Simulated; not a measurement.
Geometry optimisation: input, command and trajectory.

```yaml
crystal:
  lattice:
    - [1.3089933645, 0.7557476714, 3.9534948182]
    - [-1.3089933645, 0.7557476714, 3.9534948182]
    - [0.0, -1.5114953427, 3.9534948182]
  atoms:
    - { symbol: V, position: [0.0, 0.0, 0.0] }
    - { symbol: "N", position: [0.75, 0.75, 0.75] }
    - { symbol: "N", position: [0.25, 0.25, 0.25] }
basis:
  ecutwfc: 420
kpoints:
  mp_grid: { grid: [6, 6, 6] }
hamiltonian:
  xc: pbe
scf:
  occupations: { method: gaussian, width: 0.1 }
  lower_state_search: "off"
output:
  forces: true
  stress: true
  eigenvalues: true
relax:
  adjacent_minimum: "off"
  f_tol: 0.04
  max_steps: 70
  cell: { stress_tol: 0.4 }
```

```bash
dft run input.yaml --threads 1 --pin off --max-ram 2560MiB --backend cpu --events-out ev --progress --plain --runs-dir out
```

Level of theory: DFT PBE, scalar-relativistic, plane waves, PAW.

Of 14 frames 10 are shown, positions in Å and forces in eV/Å; the SCF threshold varies from step to step. Steps run on the plane waves of an earlier cell, with a Pulay correction in the pressure. The basis is chosen afresh for the last frame, the zero of the energies, and at times for earlier ones too; energy and pressure step there, also at an unchanged geometry. Here that happened at steps 6 (-45 meV/atom, 5.7 GPa), 10 (-10 meV/atom, 0.3 GPa); the frames before carry an error of that size. The end is built of layers, and without a dispersion correction their distances are poorly fixed.

```xyz
3
Lattice="1.3090 0.7557 3.9535 -1.3090 0.7557 3.9535 0.0000 -1.5115 3.9535" Properties=species:S:1:pos:R:3:forces:R:3 pbc="T T T" step=1 free_energy_over_end_meV_per_atom=612.16 pressure_GPa=98.17
V     0.0000    0.0000    0.0000    0.0000    0.0000    0.0000
N     0.0000    0.0000    8.8954    0.0000    0.0000    2.8887
N     0.0000    0.0000    2.9651    0.0000    0.0000   -2.8887
3
Lattice="1.3728 0.7926 4.0926 -1.3728 0.7926 4.0926 0.0000 -1.5852 4.0926" Properties=species:S:1:pos:R:3:forces:R:3 pbc="T T T" step=2 free_energy_over_end_meV_per_atom=199.86 pressure_GPa=41.23
V     0.0000    0.0000    0.0000    0.0000    0.0000    0.0000
N     0.0000    0.0000    9.1704    0.0000    0.0000    1.3383
N     0.0000    0.0000    3.1074    0.0000    0.0000   -1.3383
3
Lattice="1.4381 0.8303 4.2685 -1.4381 0.8303 4.2685 0.0000 -1.6606 4.2685" Properties=species:S:1:pos:R:3:forces:R:3 pbc="T T T" step=4 free_energy_over_end_meV_per_atom=64.41 pressure_GPa=1.18
V     0.0000    0.0000    0.0000    0.0000    0.0000    0.0000
N     0.0000    0.0000    9.5238    0.0000    0.0000    0.0653
N     0.0000    0.0000    3.2817    0.0000    0.0000   -0.0653
3
Lattice="1.4392 0.8309 4.2881 -1.4392 0.8309 4.2881 0.0000 -1.6618 4.2881" Properties=species:S:1:pos:R:3:forces:R:3 pbc="T T T" step=5 free_energy_over_end_meV_per_atom=64.42 pressure_GPa=0.06
V     0.0000    0.0000    0.0000    0.0000    0.0000    0.0000
N     0.0000    0.0000    9.5650    0.0000    0.0000    0.0122
N     0.0000    0.0000    3.2992    0.0000    0.0000   -0.0122
3
Lattice="1.4491 0.8366 4.4211 -1.4491 0.8366 4.4211 0.0000 -1.6733 4.4211" Properties=species:S:1:pos:R:3:forces:R:3 pbc="T T T" step=7 free_energy_over_end_meV_per_atom=10.93 pressure_GPa=2.28
V     0.0000    0.0000    0.0000    0.0000    0.0000    0.0000
N     0.0000    0.0000    9.8241    0.0000    0.0000    0.0601
N     0.0000    0.0000    3.4391    0.0000    0.0000   -0.0601
3
Lattice="1.4527 0.8387 4.5548 -1.4527 0.8387 4.5548 0.0000 -1.6774 4.5548" Properties=species:S:1:pos:R:3:forces:R:3 pbc="T T T" step=8 free_energy_over_end_meV_per_atom=9.48 pressure_GPa=0.71
V     0.0000    0.0000    0.0000    0.0000    0.0000    0.0000
N     0.0000    0.0000   10.0901    0.0000    0.0000    0.0604
N     0.0000    0.0000    3.5743    0.0000    0.0000   -0.0604
3
Lattice="1.4508 0.8376 4.6891 -1.4508 0.8376 4.6891 0.0000 -1.6753 4.6891" Properties=species:S:1:pos:R:3:forces:R:3 pbc="T T T" step=10 free_energy_over_end_meV_per_atom=1.28 pressure_GPa=0.26
V     0.0000    0.0000    0.0000    0.0000    0.0000    0.0000
N     0.0000    0.0000   10.3644    0.0000    0.0000   -0.0051
N     0.0000    0.0000    3.7029    0.0000    0.0000    0.0051
3
Lattice="1.4503 0.8373 4.7523 -1.4503 0.8373 4.7523 0.0000 -1.6746 4.7523" Properties=species:S:1:pos:R:3:forces:R:3 pbc="T T T" step=11 free_energy_over_end_meV_per_atom=1.11 pressure_GPa=0.15
V     0.0000    0.0000    0.0000    0.0000    0.0000    0.0000
N     0.0000    0.0000   10.4920    0.0000    0.0000   -0.0099
N     0.0000    0.0000    3.7649    0.0000    0.0000    0.0099
3
Lattice="1.4502 0.8373 4.8503 -1.4502 0.8373 4.8503 0.0000 -1.6745 4.8503" Properties=species:S:1:pos:R:3:forces:R:3 pbc="T T T" step=13 free_energy_over_end_meV_per_atom=1.75 pressure_GPa=-0.01
V     0.0000    0.0000    0.0000    0.0000    0.0000    0.0000
N     0.0000    0.0000   10.6881    0.0000    0.0000   -0.0007
N     0.0000    0.0000    3.8629    0.0000    0.0000    0.0007
3
Lattice="1.4502 0.8373 4.8503 -1.4502 0.8373 4.8503 0.0000 -1.6745 4.8503" Properties=species:S:1:pos:R:3:forces:R:3 pbc="T T T" step=14 free_energy_over_end_meV_per_atom=0.00 pressure_GPa=0.02
V     0.0000    0.0000    0.0000    0.0000    0.0000    0.0000
N     0.0000    0.0000   10.6881    0.0000    0.0000   -0.0015
N     0.0000    0.0000    3.8629    0.0000    0.0000    0.0015
```

The start puts this composition into another compound's structure type, which needn't suit it. The cell swells from 7.8 to 11.8 Å³ an atom, so the end can be far from any stable crystal. At the end the space group is R-3m (tolerance 0.05 Å).

Time: 15 s on 1 thread of Intel(R) Xeon(R) Platinum 8488C (Sapphire Rapids), on a shared host, peak memory 0.38 GiB.

The k mesh is coarse. Spin polarisation was left out, and a magnetic state may lie lower.